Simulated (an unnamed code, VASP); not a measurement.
**Mn: VASP beside the unnamed code**

```
Mn
1.0
     0.00000    1.72932    1.72932
     1.72932    0.00000    1.72932
     1.72932    1.72932    0.00000
Mn
1
Direct
  0.50000 0.50000 0.50000
```

Alike in both runs: task relaxation of cell and atoms; functional PBEsol; k mesh 8 × 8 × 8; occupations gaussian, width 0.1 eV; no spin polarisation.

```csv
,VASP,unnamed code
version,VASP 6.6.1,unnamed code
potentials or method,"VASP PAW PBE potentials, release 64 (Mn_pv)","scalar-relativistic, plane waves, PAW"
plane-wave cutoff (eV),600,420
valence electrons in the cell,13,15
```

|  | VASP | unnamed code | unnamed code less VASP |
| --- | --- | --- | --- |
| gap on the k mesh at the Fermi level, each at its own relaxed structure (eV) | none | none | - |
| relaxed volume (Å³/atom) | 10.34 | 10.34 | 0.000 |
| relaxed cell length with the largest relative difference (Å) | 2.446 | 2.446 | 0.0000 |

A gap of «none» marks a metal or a gap that the smearing closes. The two sets of potentials don't hold the same shells in valence.

Caveats: the k mesh is coarse (spacing up to 0.39 Å⁻¹), so the values aren't converged; the relaxation stopped at its first step, so nothing moved; the PAW data sets were made with another functional, which shifts forces and pressure a little (VASP); the run has no spin polarisation. Spin polarisation is off, so any magnetic state and its effect on volume and gap are missing.
